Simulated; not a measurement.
Wanted: the native input for a run.

| Item | Value |
| --- | --- |
| Task | single point |
| Functional | B3LYP |
| Potentials or basis | built-in PAW |
| Cutoff | 420 eV (not typed: the program's choice for these potentials) |
| k mesh | 4 × 4 × 4 |
| Occupations | fermi-dirac, width 0.05 eV |
| Spin | no spin polarisation |

Crystal: TiAs.

```
Ti As
1.0
     0.00000    2.88157    2.88157
     2.88157    0.00000    2.88157
     2.88157    2.88157    0.00000
Ti As
1 1
Direct
  0.00000 0.00000 0.00000
  0.75000 0.75000 0.75000
```

The cell was built by a generator and needn't be a form met in nature.

These files were run (other wordings do the same):

input

```
crystal:
  lattice:
    - [0.0, 2.88157, 2.88157]
    - [2.88157, 0.0, 2.88157]
    - [2.88157, 2.88157, 0.0]
  atoms:
    - { symbol: Ti, position: [0.0, 0.0, 0.0] }
    - { symbol: As, position: [0.75, 0.75, 0.75] }
hamiltonian:
  xc: b3lyp
  pseudopotentials: { kind: paw }
kpoints:
  mp_grid: { grid: [4, 4, 4] }
scf:
  occupations: { method: fermi_dirac, width: 0.05 }
output:
  forces: true
  stress: true
  eigenvalues: true
```

It gave:

- Pressure: 1.1 GPa
- Band gap on the k mesh: none (metal or under the smearing width)

Caveat: the k mesh is coarse (spacing up to 0.47 Å⁻¹), so the values aren't converged, least of all with exact exchange; the PAW data sets come from PBE, with cores solved anew for the run's functional, which leaves a small shift of forces and pressure; the thresholds are loose for stress.

Wall time 7.7 s on 1 × NVIDIA H100 80GB HBM3 with 2 threads of AMD EPYC 7R13 Processor (Zen 3) (shared host), peak memory 1.7 GiB.
